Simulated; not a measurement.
Level of theory: DFT PBE, scalar-relativistic, plane waves, PAW. Settings: cutoff 420 eV, Γ-centred meshes spaced at most about 0.3 Å⁻¹ (2π included), Gaussian smearing. No spin polarisation.

All energies are static (0 K, no zero-point motion).

Compare these two cells of ScAl₃N₄, each relaxed at this level.

A.

```yaml
crystal:
  lattice:
    - [6.48316, 0.00000, 0.00000]
    - [0.00000, 5.60991, 0.00000]
    - [0.00000, 0.00000, 5.06468]
  atoms:
    - { symbol: Sc, position: [0.00000, 0.83657, 0.99082] }
    - { symbol: Sc, position: [0.50000, 0.16343, 0.49083] }
    - { symbol: Al, position: [0.00000, 0.17878, 0.50489] }
    - { symbol: Al, position: [0.50000, 0.82122, 0.00489] }
    - { symbol: Al, position: [0.25029, 0.33778, 0.00451] }
    - { symbol: Al, position: [0.75029, 0.66222, 0.50451] }
    - { symbol: Al, position: [0.24971, 0.66222, 0.50451] }
    - { symbol: Al, position: [0.74971, 0.33778, 0.00451] }
    - { symbol: N, position: [0.00000, 0.19564, 0.88131] }
    - { symbol: N, position: [0.00000, 0.84138, 0.41864] }
    - { symbol: N, position: [0.23414, 0.34399, 0.38015] }
    - { symbol: N, position: [0.76587, 0.34399, 0.38015] }
    - { symbol: N, position: [0.50000, 0.80436, 0.38131] }
    - { symbol: N, position: [0.50000, 0.15862, 0.91865] }
    - { symbol: N, position: [0.73413, 0.65601, 0.88015] }
    - { symbol: N, position: [0.26587, 0.65601, 0.88015] }
```

B.

```yaml
crystal:
  lattice:
    - [6.48494, 0.00000, 0.00000]
    - [-3.24247, 5.61612, 0.00000]
    - [0.00000, 0.00000, 5.06974]
  atoms:
    - { symbol: Sc, position: [0.66667, 0.33333, 0.98623] }
    - { symbol: Sc, position: [0.33333, 0.66667, 0.48623] }
    - { symbol: Al, position: [0.83758, 0.67516, 0.49910] }
    - { symbol: Al, position: [0.83758, 0.16242, 0.49910] }
    - { symbol: Al, position: [0.32484, 0.16242, 0.49910] }
    - { symbol: Al, position: [0.67516, 0.83758, 0.99910] }
    - { symbol: Al, position: [0.16242, 0.83758, 0.99910] }
    - { symbol: Al, position: [0.16242, 0.32484, 0.99910] }
    - { symbol: N, position: [0.84328, 0.68656, 0.87470] }
    - { symbol: N, position: [0.84328, 0.15672, 0.87470] }
    - { symbol: N, position: [0.66667, 0.33333, 0.41238] }
    - { symbol: N, position: [0.31344, 0.15672, 0.87470] }
    - { symbol: N, position: [0.68656, 0.84328, 0.37470] }
    - { symbol: N, position: [0.15672, 0.84328, 0.37470] }
    - { symbol: N, position: [0.33333, 0.66667, 0.91238] }
    - { symbol: N, position: [0.15672, 0.31344, 0.37470] }
```

Question: Which arrangement of the elements on these sites is preferred, and by what margin?

Answer: A is lower, by 13 meV/atom. The two share one framework of sites and differ in which element sits where. A has Sc and Al ordered on wurtzite sites, space group Pmn2_1 (No. 31), 11.5 Å³/atom and a gap of 3.68 eV on its mesh; B has Sc and Al ordered on wurtzite sites, space group P6_3mc (No. 186), 11.5 Å³/atom and a gap of 3.69 eV. Counting N atoms around Al and Sc (those within 1.25 times the shortest such distance or 1.15 times the sum of covalent radii, 1.27 where that leaves under three), A and B both have Sc 4, Al 4. Both come from invented guesses.

Kohn–Sham gaps at this level usually fall short of measured ones. Cells relaxed within their symmetry can be saddle points.
